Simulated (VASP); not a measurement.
A run of VASP 6.6.1:

File INCAR:

```
ALGO     = Normal         # electronic algorithm
EDIFF    = 1E-6           # SCF threshold, eV
ENCUT    = 400            # plane-wave cutoff, eV
GGA      = PE             # functional
ISIF     = 2              # what is computed and relaxed
ISMEAR   = 0              # smearing method
ISPIN    = 2              # spin polarisation
ISYM     = 0            
LASPH    = T              # aspherical terms in the spheres
LCHARG   = F              # write CHGCAR
LORBIT   = 11             # projections on sites
LREAL    = F              # projectors in reciprocal space
LWAVE    = F              # write WAVECAR
MAGMOM   = 0.5            # initial moments
NBANDS   = 14             # bands
NELM     = 80             # most SCF steps
NUPDOWN  = 1              # fixed moment
PREC     = Accurate       # precision mode
SIGMA    = 0.01           # smearing width, eV
```

Contents of KPOINTS:

```
k-points
0
Gamma
  1 1 1
```

The input POSCAR:

```
Cs                                      
1.0
   10.5000000000      0.0000000000      0.0000000000
    0.0000000000     11.0000000000      0.0000000000
    0.0000000000      0.0000000000     11.5000000000
  Cs            
     1
Selective dynamics
Direct
     0.5000000000000000    0.5045454544999970    0.5000000000000000   F   F   F
```

Potentials or basis: VASP PAW PBE potentials, release 64 (Cs_sv).

Launch:

```sh
$ cat potpaw_PBE.64/Cs_sv/POTCAR > POTCAR
$ mpirun -np 1 vasp_gam > vasp.out
```

Hardware: 1 thread of Intel(R) Xeon(R) Platinum 8259CL CPU @ 2.50GHz (Skylake/Cascade Lake) (shared host).

Problem. Estimate the wall time of this run.

Solution. Run time: 3 min on 1 thread of Intel(R) Xeon(R) Platinum 8259CL CPU @ 2.50GHz (Skylake/Cascade Lake) (shared host), peak memory 1 GiB. Counts: scf iterations 30, k points 1.
